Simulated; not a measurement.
Computed with an electronic-structure code, DFT PBE, scalar-relativistic, plane waves, PAW. Settings: cutoff 420 eV, Γ-centred meshes spaced at most about 0.3 Å⁻¹, and about 0.25 Å⁻¹ or finer for metals (2π included), Gaussian smearing. No spin polarisation in the final relaxations.

These are static total energies at zero pressure. All come from trial cells, and lower structures may exist.

Question: Which of these relaxed structures of InGaN2 is the lowest in energy?
A.

```cif
data_structure
_symmetry_space_group_name_H-M 'P-6m2'
_symmetry_Int_Tables_number 187
_cell_length_a 3.1433
_cell_length_b 3.1433
_cell_length_c 6.4321
_cell_angle_alpha 90.000
_cell_angle_beta 90.000
_cell_angle_gamma 120.000
_cell_volume 55.04
loop_
_atom_site_label
_atom_site_type_symbol
_atom_site_symmetry_multiplicity
_atom_site_Wyckoff_symbol
_atom_site_fract_x
_atom_site_fract_y
_atom_site_fract_z
_atom_site_occupancy
In1 In 1 e 0.66667 0.33333 0.00000 1
Ga1 Ga 1 b 0.00000 0.00000 0.50000 1
N1 N 2 i 0.66667 0.33333 0.32755 1
```

B.

```cif
data_structure
_symmetry_space_group_name_H-M 'P-4m2'
_symmetry_Int_Tables_number 115
_cell_length_a 3.3770
_cell_length_b 3.3770
_cell_length_c 4.8388
_cell_angle_alpha 90.000
_cell_angle_beta 90.000
_cell_angle_gamma 90.000
_cell_volume 55.18
loop_
_atom_site_label
_atom_site_type_symbol
_atom_site_symmetry_multiplicity
_atom_site_Wyckoff_symbol
_atom_site_fract_x
_atom_site_fract_y
_atom_site_fract_z
_atom_site_occupancy
In1 In 1 c 0.50000 0.50000 0.50000 1
Ga1 Ga 1 a 0.00000 0.00000 0.00000 1
N1 N 2 g 0.00000 0.50000 0.22058 1
```

C.

```cif
data_structure
_symmetry_space_group_name_H-M 'R-3m:H'
_symmetry_Int_Tables_number 166
_cell_length_a 3.5260
_cell_length_b 3.5260
_cell_length_c 17.2112
_cell_angle_alpha 90.000
_cell_angle_beta 90.000
_cell_angle_gamma 120.000
_cell_volume 185.32
loop_
_atom_site_label
_atom_site_type_symbol
_atom_site_symmetry_multiplicity
_atom_site_Wyckoff_symbol
_atom_site_fract_x
_atom_site_fract_y
_atom_site_fract_z
_atom_site_occupancy
In1 In 3 b 0.66667 0.33333 0.83333 1
Ga1 Ga 3 a 0.00000 0.00000 0.00000 1
N1 N 6 c 0.00000 0.00000 0.89726 1
```

D.

```cif
data_structure
_symmetry_space_group_name_H-M 'P4/mmm'
_symmetry_Int_Tables_number 123
_cell_length_a 3.9997
_cell_length_b 3.9997
_cell_length_c 10.1858
_cell_angle_alpha 90.000
_cell_angle_beta 90.000
_cell_angle_gamma 90.000
_cell_volume 162.95
loop_
_atom_site_label
_atom_site_type_symbol
_atom_site_symmetry_multiplicity
_atom_site_Wyckoff_symbol
_atom_site_fract_x
_atom_site_fract_y
_atom_site_fract_z
_atom_site_occupancy
In1 In 1 b 0.00000 0.00000 0.50000 1
Ga1 Ga 1 d 0.50000 0.50000 0.50000 1
N1 N 2 g 0.00000 0.00000 0.05412 1
```

Answer: B. It has In and Ga ordered on zinc blende sites, space group P-4m2 (No. 115); the next, D, with space group P4/mmm (No. 123), lies 0.36 eV/atom higher. Counting N atoms around Ga and In (those within 1.25 times the shortest such distance or 1.15 times the sum of covalent radii, 1.27 where that leaves under three; a plus sign parts nearer from farther groups; the shortest distance is added where it exceeds 1.18 times the sum of covalent radii), the lowest has In 4, Ga 4 and the next has In 2+2 from 4.5 Å, Ga 8+8 from 5.4 Å. The next holds N–N pairs as short as in free N₂ molecules (shortest 1.10 Å); in the lowest the shortest N–N distance is 3.20 Å.

No dispersion correction is applied, so the spacing and binding between layers, chains or molecules are poorly described (P4/mmm), and this can change margins and order among such cells. A magnetic state wasn't ruled out in cells without spin, among them R-3m. Cells relaxed within their symmetry can be saddle points. Some types were kept out of the candidates beforehand, so the set may lack a known form.

Timing: 4 of the runs behind this (PBE cell relaxation; inputs of 4 atoms) took 2.4 to 7.3 min of wall time each, on one thread of Intel Xeon at 2.5 GHz (Skylake/Cascade Lake). Launch command: `dft run input.yaml --threads 1 --pin off --max-ram 2560MiB --backend cpu --events-out ev --progress --plain --runs-dir out`. The hosts were shared, so the times are rough. The program was a development build.
